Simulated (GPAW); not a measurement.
## GaF in GPAW: the effect of exact-exchange share

GaF:

```
Ga F
1.0
     0.00000    2.57696    2.57696
     2.57696    0.00000    2.57696
     2.57696    2.57696    0.00000
Ga F
1 1
Cartesian
  1.2885 1.2885 1.2885
  0.0000 0.0000 0.0000
```

The cell was built by a generator and needn't be a form met in nature.

Alike in all runs:

```yaml
Program: GPAW 26.7.0
Task: single point
Potentials_or_basis: GPAW PAW data sets (gpaw-data 1.2.1)
Cutoff: 600 eV
Basis: pw
k_mesh: 3 × 3 × 3
Occupations: fermi-dirac, width 0.05 eV
Spin: no spin polarisation
```

| exact-exchange share | functional | gap on the mesh (eV) |
| --- | --- | --- |
| 0.1 | PBEh(alpha) | 3.24 |
| 0.2 | PBEh(alpha) | 3.83 |
| 0.25 | PBE0 | 4.13 |
| 0.35 | PBEh(alpha) | ? |
| 0.5 | PBEh(alpha) | 5.65 |

What does the run with exact-exchange share 0.35 give?

gap on the mesh 4.74 eV.

Worked out: A straight line through the other rows of the gap on the mesh, of slope 6.04 eV per unit of exact-exchange share, gives 4.74 eV, against the run's 4.74.

Caveats: all runs use coarse meshes; exact exchange converges slowly with the k mesh, and this mesh is small; an odd mesh through Γ misses points on the zone boundary, where band edges often lie.

Runs at the PBE level aren't shown here.

Wall times with 2 atoms in the input: PBE0 single point, 73 s; PBEh(alpha) single point (4 runs), 53 s to 1.7 min each. They ran on 4 MPI ranks of Arm Neoverse V2. Each time covers all that its run computed. The hosts were shared, so the times are rough.
